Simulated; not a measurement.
CuTe2: from a trial structure to a relaxed crystal

Theory: DFT PBE, scalar-relativistic, plane waves, PAW. Cutoff 420 eV, Γ-centred k mesh, Gaussian smearing, no spin polarisation in the final step.

CuTe2 was placed on the beta-cristobalite structure type (Fd-3m, No. 227), with Cu in place of Si, Te in place of O, at a guessed volume.

```
CELL_PARAMETERS angstrom
0.00000 4.39634 4.39634
4.39634 0.00000 4.39634
4.39634 4.39634 0.00000
ATOMIC_POSITIONS crystal
Cu 0.50000 0.50000 0.50000
Cu 0.75000 0.75000 0.75000
Te 0.62500 0.62500 0.62500
Te 0.12500 0.62500 0.62500
Te 0.62500 0.62500 0.12500
Te 0.62500 0.12500 0.62500
```

Cell and atoms relax at zero pressure; the relaxation can't lower the symmetry of the start. After a coarse first stage the cell is made exact in the group found at 0.06 Å.

Energies over the elements count from the elements' standard structures at the same level, with no empirical corrections.

Problem. What does it relax into?

Solution. It keeps Fd-3m (No. 227). The result has the beta-cristobalite structure. Conventional cell: a = 11.402 Å. Around Cu lie 4 Te at 2.47 Å; around Te lie 2 Cu at 2.47 Å.

```cif
data_structure
_symmetry_space_group_name_H-M 'Fd-3m:1'
_symmetry_Int_Tables_number 227
_cell_length_a 11.4019
_cell_length_b 11.4019
_cell_length_c 11.4019
_cell_angle_alpha 90.000
_cell_angle_beta 90.000
_cell_angle_gamma 90.000
_cell_volume 1482.30
loop_
_atom_site_label
_atom_site_type_symbol
_atom_site_symmetry_multiplicity
_atom_site_Wyckoff_symbol
_atom_site_fract_x
_atom_site_fract_y
_atom_site_fract_z
_atom_site_occupancy
Cu1 Cu 8 a 0.50000 0.00000 0.50000 1
Te1 Te 16 c 0.12500 0.12500 0.12500 1
```

Problem. What are its volume, energy, density and gap?

Solution. The volume per atom is 61.76 Å³, the density is 2.86 g/cm³ and the energy over the elements is 0.64 eV/atom. The gap on the 6×6×6 mesh is 0 eV (a metal).

The final run used a 6×6×6 mesh on its 6-atom cell and 0.10 eV smearing. The k mesh leaves about 4 meV/atom of noise in metals. Spin–orbit coupling is left out. A structure relaxed within its symmetry needn't be a true minimum. The steps took of the order of 2.6 core-minutes in all.